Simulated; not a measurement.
Method: DFT PBE, scalar-relativistic, plane waves, PAW. All cells share a 420 eV cutoff and Γ-centred k meshes spaced at most about 0.3 Å⁻¹ (about 0.25 or finer for metals, 2π included). No cell keeps a magnetic moment.

All energies are static (0 K, no zero-point motion).

Two forms of Mg3TiN3 were relaxed alike.

A.

```cif
data_structure
_symmetry_space_group_name_H-M 'Cmcm'
_symmetry_Int_Tables_number 63
_cell_length_a 8.0664
_cell_length_b 10.3074
_cell_length_c 4.3068
_cell_angle_alpha 90.000
_cell_angle_beta 90.000
_cell_angle_gamma 90.000
_cell_volume 358.08
loop_
_atom_site_label
_atom_site_type_symbol
_atom_site_symmetry_multiplicity
_atom_site_Wyckoff_symbol
_atom_site_fract_x
_atom_site_fract_y
_atom_site_fract_z
_atom_site_occupancy
Mg1 Mg 4 c 0.50000 0.09853 0.75000 1
Mg2 Mg 8 g 0.23478 0.90082 0.75000 1
Ti1 Ti 4 c 0.50000 0.69287 0.75000 1
N1 N 4 c 0.50000 0.87980 0.75000 1
N2 N 8 g 0.20900 0.11178 0.75000 1
```

B.

```cif
data_structure
_symmetry_space_group_name_H-M 'P6_3/mmc'
_symmetry_Int_Tables_number 194
_cell_length_a 7.1887
_cell_length_b 7.1887
_cell_length_c 4.3125
_cell_angle_alpha 90.000
_cell_angle_beta 90.000
_cell_angle_gamma 120.000
_cell_volume 193.00
loop_
_atom_site_label
_atom_site_type_symbol
_atom_site_symmetry_multiplicity
_atom_site_Wyckoff_symbol
_atom_site_fract_x
_atom_site_fract_y
_atom_site_fract_z
_atom_site_occupancy
Mg1 Mg 6 h 0.16061 0.32122 0.75000 1
Ti1 Ti 2 c 0.66667 0.33333 0.75000 1
N1 N 6 h 0.36251 0.18125 0.75000 1
```

Problem. Which form is favoured at zero pressure, and by what margin per atom?

Solution. They are level within the accuracy (under 1 meV/atom apart). A has space group Cmcm (No. 63), 12.8 Å³/atom and no gap on its mesh; B has space group P6_3/mmc (No. 194), 13.8 Å³/atom and no gap. Counting N atoms around Mg and Ti (those within 1.25 times the shortest such distance or 1.15 times the sum of covalent radii; a slash parts the counts of unlike sites), A has Mg 4/5, Ti 3 and B has Mg 4, Ti 3. Both come from invented guesses.

The k mesh leaves some 4 meV/atom of noise in the energy of each metallic cell. Cells relaxed within their symmetry can be saddle points.
